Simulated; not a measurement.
## Rb, diamond: geometry optimisation

Level of theory: DFT, BLYP, plane waves (420 eV) with PAW, scalar-relativistic. The PAW files were generated under PBE, with cores re-solved for the functional.

k-point mesh 6×6×6, Fermi-Dirac smearing 0.1 eV, no spin polarisation. Cell and atoms relax.

Starting structure:

```xyz
2
Lattice="0.0000 4.8992 4.8992 4.8992 0.0000 4.8992 4.8992 4.8992 0.0000" Properties=species:S:1:pos:R:3 pbc="T T T"
Rb    1.2248    1.2248    1.2248
Rb    8.5736    8.5736    8.5736
```

What cell does the relaxation end in?

Fd-3m with a = 11.038 Å; 168.11 Å³ per atom against 117.59 at the start (43.0 %).

How much energy does the relaxation gain?

60.0 meV per atom.

The BLYP relaxation behind this (2 atoms in its input) took 9.3 s of wall time on 2 threads of Arm Neoverse V1. The host was shared, so the time is rough. The program was a development build.
